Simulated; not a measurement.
## 6 guesses for Li4SiN and where they end

The calculation used an electronic-structure code, DFT PBE, scalar-relativistic, plane waves, PAW. Settings: cutoff 420 eV, Γ-centred meshes spaced at most about 0.3 Å⁻¹, and about 0.25 Å⁻¹ or finer for metals (2π included), Gaussian smearing. Collinear spin in cells that started with moments and kept them past the coarse steps, no spin elsewhere.

Each guess was relaxed in cell and atoms at zero pressure, within the symmetry of its start. All energies are static (0 K, no zero-point motion). Coordination counts Li or Si atoms around N (for each partner element, those within 1.25 times its shortest distance or 1.15 times the sum of covalent radii, where it is the nearest in units of that sum or under 1.3; the shortest distance is added where it exceeds 1.18 times the sum of covalent radii).

| guess | made from | start group | V start (Å³/atom) | end group | V end (Å³/atom) | coordination at the end | gap on mesh (eV) | largest moment (μB) | E over the lowest end (meV/atom) |
| --- | --- | --- | --- | --- | --- | --- | --- | --- | --- |
| 1 | random cell | P-6m2 | 12.7 | P-6m2 | 14.0 | N 6 | 0 | - | 715 |
| 2 | random cell | F-43m | 13.6 | F-43m | 12.7 | N 12 from 2.8 Å | 0 | 0.1 | 861 |
| 3 | random cell | P4mm | 13.7 | P4/mmm | 13.7 | N 8 | 0 | - | 0 |
| 4 | random cell | P4/mmm | 14.5 | P4/mmm | 12.7 | N 8 from 2.5 Å | 0 | - | 331 |
| 5 | GaSbO4 type | Cmmm | 9.5 | ? | ? | ? | ? | ? | ? |
| 6 | random cell | F-43m | 13.6 | F-43m | 20.9 | N 4 | 0 | - | 666 |

Guess 5 as it starts:

```xyz
6
Lattice="3.0620 -3.1699 0.0000 3.0620 3.1699 0.0000 0.0000 0.0000 2.9386" Properties=species:S:1:pos:R:3 pbc="T T T"
Li    3.0620    1.9353    1.4693
Li    3.0620   -1.9353    1.4693
Li    1.8759    0.0000    0.0000
Li    4.2481    0.0000    0.0000
Si    3.0620    0.0000    1.4693
N     0.0000    0.0000    0.0000
```

Question: Predict the end of this guess and its energy over the lowest end.

Answer: It ends in space group Cmmm (No. 65), with a = 8.210 Å, b = 8.400 Å, c = 2.647 Å, 15.2 Å³/atom and no gap, with moments up to 0.0 μB. It lies 64 meV/atom over the lowest end, above guess 3 and below guess 4. Counting Li or Si atoms around N, this end has N 6 and the lowest (guess 3) has N 8. The lowest (guess 3) holds Si–Si chains (shortest 2.52 Å); in this end the shortest Si–Si distance is 2.65 Å, near bonding range too.

```
Li Si N
1.0
     4.10513   -4.20004    0.00000
     4.10513    4.20004    0.00000
     0.00000    0.00000    2.64716
Li Si N
4 1 1
Direct
  0.17596 0.17596 0.50000
  0.82404 0.82404 0.50000
  0.77135 0.22865 0.00000
  0.22865 0.77135 0.00000
  0.50000 0.50000 0.50000
  0.00000 0.00000 0.00000
```

Formation energies are uncorrected and refer to the elements' standard structures at the same level (N₂ as a molecule).

Question: Is the lowest end bound against the elements?

Answer: Yes: its formation energy is −0.15 eV/atom. It lies below the elements, which doesn't yet make it stable against other compounds or structures.

The magnetic state reached may not be the lowest. Cells relaxed within their symmetry can be saddle points. A lower structure may well exist outside this small set. Some structure types and database cells were kept out of the candidates from the start, so a known form may be missing.

Run times: 6 of the runs behind this (PBE cell relaxation; inputs of 6 atoms) took 14 s to 1.7 min of wall time each (median 31 s), on one thread of Intel Xeon 6975P-C (Granite Rapids). Launch command: `dft run input.yaml --threads 1 --pin off --max-ram 2560MiB --backend cpu --events-out ev --progress --plain --runs-dir out`. The hosts were shared with other jobs. The program was a development build.
